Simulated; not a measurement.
CsBr built on the zincblende prototype, relaxed with r2SCAN: the symmetry is F-43m (No. 216, cubic); a = 8.184 Å in the conventional setting, 68.51 Å³ an atom. Cs has 4 Br at 3.54 Å; Br has 4 Cs at 3.54 Å. One-shot G0W0@PBE in a plane-wave code on a 4×4×4 mesh (contour deformation, no spin-orbit coupling), from a PBE gap of 3.969 eV over the mesh points (the G0W0 gap is indirect on the mesh); the number N of bands summed and the screening cutoff rise together. (Calculated; spin-unpolarised; the phase may be known or hypothetical.)

```
  N  cutoff (eV)  1000/N  G0W0 gap (eV)
230           80   4.348          6.428
523          140   1.912          6.632
```

Task: Lay a straight line in 1000/N through these rows.

Result: The slope is -0.0837 eV per unit of 1000/N and the intercept 6.792 eV.

Task: Predict the gap at N = 954 (210 eV).

Result: 6.792 + (-0.0837) × 1.048 = 6.704 eV; the run gives 6.715 eV, +0.011 eV from the line.

Task: With that run's result added, what limit do the last two rows suggest?

Result: Their slope is (6.715 − 6.632)/(1.048 − 1.912) = -0.0961, which meets 1/N = 0 at 6.82 eV, against 6.792 eV from the first line. The slope steepens, so 1/N isn't yet asymptotic and the true limit probably lies higher still; the k mesh isn't extrapolated.

Spin-orbit coupling is left out.

Timing: 3 timed runs behind this (inputs of 2 atoms) needed 43 s to 29 min of wall time each, on 2 threads of Arm Neoverse V2. Launch command: `dft run input.yaml --threads 2 --pin off --max-ram 3686MiB --backend cpu --events-out ev --progress --plain --runs-dir out`. The hosts were shared, and the program was a development build.
